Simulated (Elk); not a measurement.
**What a change of settings does: Ba (bcc type)**

First run: DFT, PBE, all-electron APW+lo, Dirac cores, scalar-relativistic bands (Elk 11.2.3 with local patches).

Command: `OMP_NUM_THREADS=1 elk` It took 8.4 s on 1 thread of Arm Neoverse V1 (shared host), peak memory 0.07 GiB.

```
tasks
  0

xctype
  20

rgkmax
  7.0

gmaxvr
  12.0

lmaxapw
  8

lmaxo
  6

lmaxi
  3

nrmtscf
  1.5

nempty
  5

epspot
  1e-06

epsengy
  1e-05

maxscl
  120

lradstp
  4

swidth
  0.003

sppath
  './'

avec
  9.49586403161 0.00000000000 0.00000000000
  0.00000000000 9.49586403161 0.00000000000
  0.00000000000 0.00000000000 9.49586403161

atoms
  1
  'Ba.in'
  2
  0.000000000000 0.000000000000 0.000000000000   0.000 0.000 0.000
  0.500000000000 0.500000000000 0.500000000000   0.000 0.000 0.000

ngridk
  5 5 5
```

The cell is held at a set volume and isn't relaxed, so it needn't be at zero pressure.

It converges in 16 loops, with a charge error of 0.0000 e.

A second input differs as follows:

```diff
# blocks are written on one line here
-lmaxapw: 8
-lmaxo: 6
-lmaxi: 3
+lmaxapw: 1
+lmaxo: 1
+lmaxi: 1
-maxscl: 120
+maxscl: 60
```

Problem. What is wrong with it, and what does the program do?

Solution. The change was made to test too low an angular-momentum cutoff. The run is refused before any iteration. The log ends:
```
┌─────────────────────────────────┐
│ Elk code version 11.2.3 started │
└─────────────────────────────────┘
Error(readinput): lmaxo < 3 : 1
```
